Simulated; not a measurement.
# Rh, diamond: geometry optimisation

These are results of DFT, r2SCAN, plane waves (500 eV) with PAW, scalar-relativistic, not measurements. (PAW data from PBE, frozen cores regenerated.)

k-point mesh 10×10×10, Fermi-Dirac smearing 0.05 eV, starting moments 1.00 ×2 μB. Cell and atoms relax.

Starting structure:

```
CELL_PARAMETERS angstrom
0.00000 2.64786 2.64786
2.64786 0.00000 2.64786
2.64786 2.64786 0.00000
ATOMIC_POSITIONS crystal
Rh 0.12500 0.12500 0.12500
Rh 0.87500 0.87500 0.87500
```

Task: What cell does the relaxation end in?

Result: Fd-3m with a = 5.462 Å; 20.37 Å³ per atom against 18.56 at the start (9.7 %).

Task: How much energy does the relaxation gain?

Result: 86.8 meV per atom.

Task: Which magnetic state does it end in?

Result: non-magnetic.

Timing: a run of the r2SCAN relaxation behind this (2 atoms in its input) took 54 s on 2 threads of Intel Xeon Platinum 8488C (Sapphire Rapids), with a peak memory of 0.55 GiB. The host was shared, so the time is rough. The program was a development build.
